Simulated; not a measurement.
BaF2 (fluorite) under strain

BaF2 (fluorite), relaxed with r2SCAN. It is cubic, Fm-3m (No. 225); a = 6.194 Å in the conventional setting, 19.81 Å³ an atom. Ba has 8 F at 2.68 Å; F has 4 Ba at 2.68 Å.

The axes x, y and z are those of this cell:
```xyz
3
Lattice="0.0000 3.0972 3.0972 3.0972 0.0000 3.0972 3.0972 3.0972 0.0000" Properties=species:S:1:pos:R:3 pbc="T T T"
Ba    0.0000    0.0000    0.0000
F     1.5486    1.5486    1.5486
F     4.6457    4.6457    4.6457
```

Unstrained: PBE gives an indirect gap of 6.840 eV, from Γ–K (0.61 of the way from Γ) to Γ; the least direct gap is 6.940 eV at Γ. r2SCAN gives an indirect gap of 7.412 eV, from Γ–K (0.61 of the way from Γ) to Γ; the least direct gap is 7.516 eV at Γ. HSE06 gives an indirect gap of 8.765 eV, from Γ–K (0.61 of the way from Γ) to Γ; the least direct gap is 8.876 eV at Γ. Meshes: PBE 8×8×8, r2SCAN 8×8×8, HSE06 6×6×6. Strains are changes of length per length, and xy shears are angles. After each strain the atoms were relaxed again with r2SCAN in this cell and within any symmetry left, so distortions that break it or need a larger cell weren't tested; points keep the names that they have in the unstrained zone. The values are computed, spin-unpolarised, and not measurements.

Changes of the least gap in eV (an overlap counts as a negative gap):
```tsv
strain	volume change (%)	space group	PBE	r2SCAN	HSE06	energy rise, r2SCAN (meV/atom)
epitaxial -1.5 % in the plane normal to [111], free normal strain +1.41 %	-1.6	R-3m	+0.066	+0.063	+0.066	2.9
isotropic -4.0 % on every length	-11.5	Fm-3m	+0.535	+0.508	+0.539	63.6
xy shear, engineering strain (angle) -1.0 %	0.0	Immm	-0.003	-0.003	-0.003	0.2
isotropic -2.0 % on every length	-5.9	Fm-3m	+0.268	+0.255	+0.272	14.8
epitaxial +0.5 % in the xy plane, free normal strain -0.46 %	+0.5	I4/mmm	-0.034	-0.033	-0.033	0.3
```

Epitaxial -1.5 % in the plane normal to [111], free normal strain +1.41 %. HSE06: the gap goes from 8.765 to 8.831 eV (+0.066 eV). Stress change with r2SCAN, compression positive: xx +1.03, yy +1.03, zz +1.03, xy -0.52, xz -0.52, yz -0.52 GPa.

Isotropic -4.0 % on every length. HSE06: the gap goes from 8.765 to 9.304 eV (+0.539 eV); the edges go from Γ–K (0.61) → Γ to Γ–K (0.65) → Γ. Stress change with r2SCAN, compression positive: xx +10.00, yy +10.00, zz +10.00 GPa.

Xy shear, engineering strain (angle) -1.0 %. HSE06: the gap goes from 8.765 to 8.762 eV (-0.003 eV). Stress change with r2SCAN, compression positive: xx 0.00, yy 0.00, zz 0.00, xy +0.26 GPa.

Isotropic -2.0 % on every length. HSE06: the gap goes from 8.765 to 9.037 eV (+0.272 eV); the edges go from Γ–K (0.61) → Γ to Γ–K (0.64) → Γ. Stress change with r2SCAN, compression positive: xx +4.28, yy +4.28, zz +4.28 GPa.

Epitaxial +0.5 % in the xy plane, free normal strain -0.46 %. HSE06: the gap goes from 8.765 to 8.732 eV (-0.033 eV). Stress change with r2SCAN, compression positive: xx -0.49, yy -0.49, zz -0.01 GPa.

Spin-orbit coupling is left out.

Where an edge lies off the special points, it is a point of the mesh or the k point where a search put PBE's edge or least direct gap, reused for the other functionals, whose own edges may lie a little apart.

The meshes of the hybrids are coarse, so their gaps aren't converged to the digits shown.

Wall-clock times with 3 atoms in the input: PBE single point (6 runs), 0.86 to 1.9 s each; r2SCAN single point (6 runs), 1.9 to 5.4 s each; HSE06 single point (6 runs), 44 to 65 s each. They ran on 4 threads of Arm Neoverse V1. Launch command: `dft run input.yaml --threads 4 --pin off --max-ram 4608MiB --backend cpu --events-out ev --progress --plain --runs-dir out`. Each time covers all that its run computed. The hosts were shared, and the program was a development build.
